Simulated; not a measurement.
B2O3, Al2O3, In2O3: one prototype (corundum), with B, Al, In on the same site. Each was relaxed with r2SCAN, and the gaps are read on those cells (d direct, i indirect). Simulated, non-magnetic, generated structures, which need not be known phases.

| compound | a (Å) | c (Å) | gap, r2SCAN (eV) | gap, HSE06 (eV) | gap, PBE0 (eV) |
| --- | --- | --- | --- | --- | --- |
| B2O3 | 4.363 | 18.547 | 5.55 i (F → Γ) | 6.73 i (F → Γ) | 7.50 i (F → Γ) |
| Al2O3 | 4.759 | 12.995 | 7.14 d (Γ) | 8.11 d (Γ) | 8.86 d (Γ) |

(1) Fill in the row for In2O3.

Results:

(1)

| compound | a (Å) | c (Å) | gap, r2SCAN (eV) | gap, HSE06 (eV) | gap, PBE0 (eV) |
| --- | --- | --- | --- | --- | --- |
| In2O3 | 5.508 | 14.563 | 1.80 i ((0, 0.193, -0.198) → Γ) | 2.73 i ((0, 0.193, -0.198) → Γ) | 3.42 i ((0, 0.193, -0.198) → Γ) |

Around In lie 6 O at 2.13–2.26 Å; around O lie 4 In at 2.13–2.26 Å.

Spin-orbit coupling is left out, which matters wherever the heavy atoms make up the band edges.

Where an edge lies off the special points, it is a point of the mesh or the k point where a search put PBE's edge or least direct gap, reused for the other functionals, whose own edges may lie a little apart.

The meshes of the hybrids are coarse, so their gaps aren't converged to the digits shown.

Cost: 20 timed runs behind this (inputs of 10 atoms) needed 3.1 s to 3.3 min of wall time each (median 30 s), on 2 to 4 threads of various AMD EPYC and Arm Neoverse processors, plus one NVIDIA H100 GPU for 2 of the runs. The hosts were shared, and the program was a development build.
